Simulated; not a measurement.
# Two states of AsWF6

```yaml
crystal:
  lattice:
    - [5.01705, 0.00000, 0.00000]
    - [-2.49502, 4.80487, 0.00000]
    - [0.00000, 0.00000, 16.54836]
  atoms:
    - { symbol: F, position: [0.07198, 0.03492, 0.19285] }
    - { symbol: F, position: [0.59565, 0.13983, 0.08364] }
    - { symbol: F, position: [0.08570, 0.23556, 0.02927] }
    - { symbol: F, position: [0.52042, 0.52482, 0.23500] }
    - { symbol: F, position: [0.70463, 0.68874, 0.05862] }
    - { symbol: F, position: [0.22438, 0.65594, 0.11031] }
    - { symbol: As, position: [0.78522, 0.21878, 0.19565] }
    - { symbol: W, position: [0.13138, 0.90469, 0.06485] }
```

Method: r2SCAN, with U_eff = 3.84 eV on W d (all-electron-ortho-atomic projectors); PAW, plane waves to 500 eV, 4×4×1 (shifted by 0.5, 0, 0 steps) mesh, fermi-dirac occupations (width 0.1202 eV), atoms fixed.

State A: W8 up (collinear spin). State B: no moments (no spin polarisation).

Compare the two self-consistent states.

State A is lower by 172.5 meV an atom at zero smearing; in free energy at this smearing B lies +163.0 meV an atom from A.

```tsv
state	free energy (meV/atom)	largest moment in a small sphere (μB)	net moment (μB/cell)	gap on mesh (eV)	pressure (GPa)	largest force (eV/Å)
A	0.0	0.70	3.00	0.90	-1.8	3.81
B	163.0	0.00	0.00	metal	-2.0	4.51
```

Origin: a slab in vacuum, so it need not be a known compound. Caveats: the exchange-correlation potential is rough where the density is thin; an odd or shifted mesh can miss the band edges, so this level's true gap may be smaller; no spin-orbit coupling, which can shift this gap by tenths of an eV; atoms or cell far from equilibrium; stress is the mean over slab and vacuum; odd electron count without spin polarisation, so a magnetic state may lie lower; the k mesh is coarse if the cell is a metal.

Timing: of two timed runs behind this (inputs of 8 atoms), the shorter took 74 s of wall time and the longer 3.9 min, on one thread (processor not recorded). The program was a development build.
